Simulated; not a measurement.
## What a trial cell of NiC₃ relaxes into

Level of theory: DFT PBE, scalar-relativistic, plane waves, PAW. Cutoff 420 eV, Γ-centred k mesh, Gaussian smearing, no spin polarisation in the final step.

A relaxed cell is given with its space group left out.

```yaml
crystal:
  lattice:
    - [3.96952, 0.00000, 0.00000]
    - [0.00000, 3.96952, 0.00000]
    - [0.00000, 0.00000, 3.96952]
  atoms:
    - { symbol: Ni, position: [0.00000, 0.00000, 0.00000] }
    - { symbol: Ni, position: [0.50000, 0.50000, 0.50000] }
    - { symbol: C, position: [0.00000, 0.50000, 0.25000] }
    - { symbol: C, position: [0.00000, 0.50000, 0.75000] }
    - { symbol: C, position: [0.25000, 0.00000, 0.50000] }
    - { symbol: C, position: [0.75000, 0.00000, 0.50000] }
    - { symbol: C, position: [0.50000, 0.75000, 0.00000] }
    - { symbol: C, position: [0.50000, 0.25000, 0.00000] }
```

Formation energies are uncorrected and refer to the elements' standard structures at the same level.

(1) What space group does it have?

(2) How far does it lie from the elements in energy?

(3) Is it a metal?

## Answers

(1) Pm-3n (No. 223). Conventional cell: a = 3.970 Å. Ni is coordinated by 12 C at 2.22 Å; C has 2 C at 1.98 Å, 4 Ni at 2.22 Å and 8 C at 2.43 Å.

(2) 2.84 eV/atom.

(3) Yes, bands cross the Fermi level on the 10×10×10 mesh.

The final run used a 10×10×10 mesh on its 8-atom cell and 0.10 eV smearing. The k mesh leaves about 4 meV/atom of noise in metals. The cell came from a trial start, so NiC₃ may not exist in this structure.

Cost: 3 runs of about 0.35 core-minutes in all, on Intel Xeon 6975P-C (Granite Rapids) (shared hosts).